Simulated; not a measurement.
# CsI: a single-point run

Wanted: a converged single-point run for CsI, and a check of what comes out. The structure is shown as the input types it. The cell is built on a prototype (rocksalt) and needn't be the phase found in nature.

Method: density functional or hybrid calculation with the settings of its input, plane waves (as first typed).

2 further runs of the same task are left out: 1 for a known fault of the program, 1 that didn't finish. Runs told in other sessions of the task aren't counted.

**1. The system as given**

It takes space group Fm-3m (No. 225, cubic). Conventional cell: a = 7.786 Å, b = 7.786 Å, c = 7.786 Å, α = 90.00°, β = 90.00°, γ = 90.00°. Cs (site symmetry m-3m) has 6 I at 3.89 Å in its first shell of neighbours. I (site symmetry m-3m) has 6 Cs at 3.89 Å in its first shell of neighbours.

Coordinates:

```
Cs I
1.0
     0.00000    3.89321    3.89321
     3.89321    0.00000    3.89321
     3.89321    3.89321    0.00000
Cs I
1 1
Direct
  0.00000 0.00000 0.00000
  0.50000 0.50000 0.50000
```

**2. Running it**

File input.yaml:

```yaml
crystal:
  lattice:
    - [0.0, 3.8932108155, 3.8932108155]
    - [3.8932108155, 0.0, 3.8932108155]
    - [3.8932108155, 3.8932108155, 0.0]
  atoms:
    - { symbol: Cs, position: [0.0, 0.0, 0.0] }
    - { symbol: I, position: [0.5, 0.5, 0.5] }
kpoints:
  mp_grid: { grid: [4, 4, 4] }
hamiltonian:
  xc: pbe
scf:
  occupations: { method: fixed }
  n_extra_bands: 4
  max_iter: 97
output:
  forces: true
  stress: true
  eigenvalues: true
basis:
  ecutwfc: 120
```

Command:

```sh
$ dft run input.yaml --threads 4 --pin off --max-ram 3686MiB --backend cpu --events-out ev --progress --plain --runs-dir out
```

Q: Will this input give a usable result? If not, why, and what should change?

This run ends as converged, with warnings (cutoff below recommended). Its log warns: «basis.ecutwfc = 120 eV is below the records' recommended 420 eV ...»

The suspect setting: basis.ecutwfc is 120. The basis cutoff is far too low: the plane waves can't represent the orbitals near the cores. The potentials' recommended cutoff is 420 eV.

To check: delete basis.ecutwfc (the default then holds).

Cost: of two timed runs behind this (inputs of 2 atoms), the shorter took 0.52 s of wall time and the longer 0.93 s, on 4 threads of Arm Neoverse N1. Of these: PBE single point, 0.93 s. The hosts were shared, so the times are rough. The program was a development build.
